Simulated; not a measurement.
# Sr: pressure and energy less free atoms against volume scale

Periodic Kohn-Sham DFT of a crystal at fixed atoms, scaled to volume_scale times the given cell; pressure positive in compression, energy less spherical unpolarised free atoms, largest_vzz the field gradient of largest size among the nuclei. The results are calculated, by an electronic-structure code.

The cell before it is scaled or strained (space group P6_3/mmc, No. 194):
```
CELL_PARAMETERS angstrom
4.26960 0.00000 0.00000
-2.13480 3.69760 0.00000
0.00000 0.00000 6.99870
ATOMIC_POSITIONS crystal
Sr 0.33333 0.66667 0.25000
Sr 0.66667 0.33333 0.75000
```

Settings of every row: method all-electron LAPW; functional PBE; relativity scalar; k mesh 11x11x6; filling fermi-dirac; smearing width 0.08 eV; basis error target 1 meV/atom; nucleus gaussian.

Atom start moment: 0 on all atoms.

Limits: the cell comes from a prototype or a list of computed structures and needn't be the stable phase.

```csv
row,volume scale,V (Å³/atom),pressure (GPa),energy less free atoms (eV/atom)
1,0.96,53.035,0.519,-1.6202
2,0.98,54.14,0.256,-1.6228
3,1,55.245,?,?
4,1.02,56.35,-0.211,-1.623
5,1.04,57.455,-0.418,-1.6208
```

Question: what pressure and energy less free atoms should row 3 give?

Worked fit of pressure. Take u = (V_r/V)^(2/3) − 1 with V_r = 55.245 Å³ an atom, which is twice the finite (Eulerian) strain; such expansions in the strain, on which the Birch-Murnaghan equation of state is built, carry the rest volume and the bulk modulus. The shown rows have u = 0.02759, 0.01356, -0.01312, -0.02581. Least squares give pressure = 0.0132 + 17.492 × u + 30.4 × u² GPa; a straight line predicts inner rows, each left out in turn, worse (root mean square 0.013 against 6.3e-05 GPa). All shown rows lie on it to the printed digit. The pressure vanishes at u = -0.0008, or V = 55.31 Å³ an atom, and there the bulk modulus at fixed shape and fractions is B = −V dP/dV = (2/3)(1 + u) dP/du = 11.6 GPa. Letting shape and atoms relax would as a rule lower it, by much in layered, chain or molecular crystals. The withheld row has u = 0, so the fit gives 0.0132 + 17.492 × (0) + 30.4 × (0)² = 0.013 GPa.

The calculation gave 0.013 GPa. The fit meets it to the printed digit.

Worked fit of energy less free atoms. Take u = (V_r/V)^(2/3) − 1 with V_r = 55.245 Å³ an atom, which is twice the finite (Eulerian) strain; such expansions in the strain, on which the Birch-Murnaghan equation of state is built, carry the rest volume and the bulk modulus. The shown rows have u = 0.02759, 0.01356, -0.01312, -0.02581. Least squares give energy less free atoms = −1.6237 + 0.0037 × u + 4.47 × u² eV/atom; a straight line predicts inner rows, each left out in turn, worse (root mean square 0.0018 against 6e-05 eV/atom). All shown rows lie on it to the printed digit. The withheld row has u = 0, so the fit gives −1.6237 + 0.0037 × (0) + 4.47 × (0)² = -1.6237 eV/atom.

The calculation gave -1.6237 eV/atom. The fit meets it to the printed digit.

Cost: 5 timed runs behind this (inputs of 2 atoms) took 6.8 to 11 s of wall time each (median 8.2 s), on one thread (processor not recorded). The program was a development build.
